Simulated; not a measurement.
**5 guesses for Sc7W and where they end**

All numbers below come from DFT PBE, scalar-relativistic, plane waves, PAW. All cells share a 420 eV cutoff and Γ-centred k meshes spaced about 0.3 Å⁻¹ or finer (0.25 for metals, 2π included). Collinear spin in cells that started with moments and kept them past the coarse steps, no spin elsewhere.

Each guess was relaxed in cell and atoms at zero pressure, within the symmetry of its start. These are static total energies at zero pressure. Coordination counts all near atoms (those within 1.25 times the shortest distance at each site; a plus sign parts nearer from farther groups; a slash parts the counts of unlike sites).

```
guess                            made from  start group  V start (Å³/atom)  end group  V end (Å³/atom)  coordination at the end  gap on mesh (eV)  largest moment (μB)  E over the lowest end (meV/atom)
    1  a cell proposed by chemical analogy        P-6m2               22.6      P-6m2             22.9              Sc 12, W 12                 0                  0.3                                57
    2  a cell proposed by chemical analogy        P-3m1               22.6      P-3m1             23.4         Sc 12/3+9, W 3+3                 0                  0.3                                 0
    3  a cell proposed by chemical analogy        Fm-3m               22.5      Fm-3m             22.3              Sc 12, W 12                 0                    -                                77
    4                           CaMg7 type        P-6m2               24.4          ?                ?                        ?                 ?                    ?                                 ?
    5                          random cell        I-43m               18.1      Im-3m             22.4            Sc 8+6, W 8+6                 0                    -                               153
```

Guess 4 as it starts:

```
Sc W
1.0
     6.58239    0.00000    0.00000
    -3.29119    5.70051    0.00000
     0.00000    0.00000    5.20588
Sc W
7 1
Direct
  0.00463 0.50231 0.50000
  0.49769 0.50231 0.50000
  0.49769 0.99537 0.50000
  0.17020 0.34040 0.00000
  0.17020 0.82980 0.00000
  0.65960 0.82980 0.00000
  0.66667 0.33333 0.00000
  0.00000 0.00000 0.50000
```

Q: Fill in the missing row: what does this guess relax into, and where does it rank?

A: It ends in space group P-6m2 (No. 187), with a = 6.448 Å, c = 4.990 Å, 22.5 Å³/atom and no gap, without spin. It lies 19 meV/atom over the lowest end, above guess 2 and below guess 1. Counting all near atoms, this end has Sc 12, W 12 and the lowest (guess 2) has Sc 12/3+9, W 3+3.

```cif
data_structure
_symmetry_space_group_name_H-M 'P 1'
_symmetry_Int_Tables_number 1
_cell_length_a 6.4481
_cell_length_b 6.4481
_cell_length_c 4.9905
_cell_angle_alpha 90.000
_cell_angle_beta 90.000
_cell_angle_gamma 120.000
_cell_volume 179.70
loop_
_atom_site_label
_atom_site_type_symbol
_atom_site_fract_x
_atom_site_fract_y
_atom_site_fract_z
_atom_site_occupancy
Sc1 Sc 0.00344 0.50172 0.50000 1
Sc2 Sc 0.49828 0.50172 0.50000 1
Sc3 Sc 0.49828 0.99656 0.50000 1
Sc4 Sc 0.15928 0.31856 0.00000 1
Sc5 Sc 0.15928 0.84072 0.00000 1
Sc6 Sc 0.68144 0.84072 0.00000 1
Sc7 Sc 0.66667 0.33333 0.00000 1
W1 W 0.00000 0.00000 0.50000 1
```

Energies over the elements count from the elements' standard structures at the same level, with no fitted energy shifts.

Q: Is the lowest end bound against the elements?

A: No: its formation energy is +0.11 eV/atom. The separate elements lie lower, so it is unstable against them.

These runs have no spin–orbit coupling, which can matter for W. Another magnetic order may lie lower. Cells relaxed within their symmetry can be saddle points. A lower structure may well exist outside this small set. Some types were kept out of the candidates beforehand, so the set may lack a known form.

Timing: 10 of the runs behind this (PBE cell relaxation; inputs of 8 to 16 atoms) took 4.8 s to 13 min of wall time each (median 23 s), on one thread of Intel Xeon 6975P-C (Granite Rapids). Launch command: `dft run input.yaml --threads 1 --pin off --max-ram 2560MiB --backend cpu --events-out ev --progress --plain --runs-dir out`. The hosts were shared with other jobs. The program was a development build.
